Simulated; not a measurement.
A trial structure of SiCl4 was built thus: species swapped into a database cell of Sn4Pd (Ccce, No. 68), with Cl on the Sn sites and Si on the Pd sites. The dimensions are guesses.

```
CELL_PARAMETERS angstrom
3.25742 -5.84968 0.00000
3.25742 5.84968 0.00000
0.00000 0.00000 6.49535
ATOMIC_POSITIONS crystal
Si 0.50000 0.50000 0.00000
Si 0.00000 0.00000 0.50000
Cl 0.20292 0.45532 0.33032
Cl 0.54468 0.79708 0.66968
Cl 0.45532 0.20292 0.66968
Cl 0.79708 0.54468 0.33032
Cl 0.95532 0.70292 0.83032
Cl 0.29708 0.04468 0.16968
Cl 0.70292 0.95532 0.16968
Cl 0.04468 0.29708 0.83032
```

Theory: DFT PBE, scalar-relativistic, plane waves, PAW. Cutoff 420 eV, Gaussian smearing, Γ-centred meshes. Cell and atoms relax first on a coarse mesh, the cell is then made exact in the group found at 0.06 to 0.08 Å, and last on a converged mesh; the steps can't lower the symmetry of their start. No spin polarisation.

A guess keeps its type if space group and coordination stay and the shape of the cell changes little (axis ratios within about 15 %, angles within 6°); the volume may change.

Question: Will the relaxed cell still be of the starting type?

Answer: It doesn't keep its type. The symmetry stays Ccce (No. 68). The volume per atom grows by 83.3 %, from 24.8 to 45.4 Å³. The shortest distance goes from 2.83 Å (Si–Cl) to 2.04 Å (Si–Cl). Counting neighbours within 15 % of an atom's shortest distance, the start has Cl 4, Si 8 and the end Cl 1, Si 4. In detail, at the end Si has 4 Cl at 2.04 Å; Cl has 1 Si at 2.04 Å.

```cif
data_structure
_symmetry_space_group_name_H-M 'P 1'
_symmetry_Int_Tables_number 1
_cell_length_a 8.0214
_cell_length_b 8.0214
_cell_length_c 7.0517
_cell_angle_alpha 90.000
_cell_angle_beta 90.000
_cell_angle_gamma 91.044
_cell_volume 453.65
loop_
_atom_site_label
_atom_site_type_symbol
_atom_site_fract_x
_atom_site_fract_y
_atom_site_fract_z
_atom_site_occupancy
Si1 Si 0.50000 0.50000 0.00000 1
Si2 Si 0.00000 0.00000 0.50000 1
Cl1 Cl 0.49840 0.29260 0.16682 1
Cl2 Cl 0.29260 0.49840 0.83318 1
Cl3 Cl 0.70740 0.50160 0.83318 1
Cl4 Cl 0.50160 0.70740 0.16682 1
Cl5 Cl 0.20740 0.00160 0.66682 1
Cl6 Cl 0.00160 0.20740 0.33318 1
Cl7 Cl 0.99840 0.79260 0.33318 1
Cl8 Cl 0.79260 0.99840 0.66682 1
```

The last run used a 4×4×4 mesh for its 10-atom cell and Gaussian smearing of 0.02 eV. No dispersion correction is applied, so the spacing and binding between layers, chains or molecules are poorly described. A structure relaxed within its symmetry needn't be a true minimum.

Cost: 3 of the runs behind this (inputs of 10 atoms; 1 unconverged or failed) lasted 2.3 to 5.9 min of wall time each, on one thread of Intel Xeon at 2.7 GHz. Launch command: `dft run input.yaml --threads 1 --pin off --max-ram 2560MiB --backend cpu --events-out ev --progress --plain --runs-dir out`. The hosts were shared, so the times are rough. The program was a development build.
